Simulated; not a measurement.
The elements of this relaxed trial crystal are hidden behind letters.

```
lattice vectors (Å)
   4.4304    0.0000    0.0000
   0.0000    4.4304    0.0000
   0.0000    0.0000    4.4304
fractional positions
X 0.0000 0.0000 0.5000
X 0.5000 0.0000 0.0000
X 0.0000 0.5000 0.0000
Z 0.5000 0.5000 0.5000
Q 0.5000 0.5000 0.0000
Q 0.0000 0.5000 0.5000
Q 0.5000 0.0000 0.5000
Q 0.0000 0.0000 0.0000
```

All numbers below come from DFT PBE, scalar-relativistic, plane waves, PAW. Plane waves to 420 eV, an 8×8×8 mesh through Γ for the 8-atom cell and 0.02 eV Gaussian smearing; no spin polarisation.

```
Space group                              : Pm-3m (No. 221)
Conventional cell                        : a = 4.430 Å
Volume per atom                          : 10.87 Å³
Density                                  : 4.16 g/cm³
Formation energy                         : −1.603 eV/atom
Gap on the 8×8×8 mesh of the 8-atom cell : 0.44 eV
```

Energies are uncorrected and count from the elements' standard states at the same level.

Q: X is a d-block element of period 4, Z is a p-block element of period 3 and Q is a p-block element of period 2. Which elements are they?

A: X = Sc, Z = Al, Q = N, so the formula is Sc3AlN4. Density times volume gives a mean mass of 4.16 × 10.87/1.6605 = 27.2 u per atom, and this set has 27.2 u. Around Sc lie 6 N at 2.22 Å, 4 Al at 3.13 Å and 8 Sc at 3.13 Å; Al is surrounded by 6 N at 2.22 Å and 12 Sc at 3.13 Å; around N on a site of symmetry 4/mmm lie 2 Al at 2.22 Å and 4 Sc at 2.22 Å; 1 more site not described. Other sets within the hints have nearly the same mass, so mass alone doesn't settle it; this one was computed.

Kohn–Sham gaps at this level usually fall short of measured ones. Symmetry constrained the relaxation, so the result can be a saddle point. Another cell of Sc3AlN4 relaxed alike, in Cmmm, lies 33 meV/atom lower, so this cell isn't the stable form at this level.

Wall time of the runs with 8 atoms in the input, where recorded: PBE single point (2 runs), 5.9 to 14 s each; PBE cell relaxation (3 runs), 29 s to 1.8 min each. They ran on one thread of Intel Xeon at 2.7 GHz. Launch command: `dft run input.yaml --threads 1 --pin off --max-ram 2560MiB --backend cpu --events-out ev --progress --plain --runs-dir out`. Each time covers all that its run computed. The hosts were shared, so the times are rough. The program was a development build.
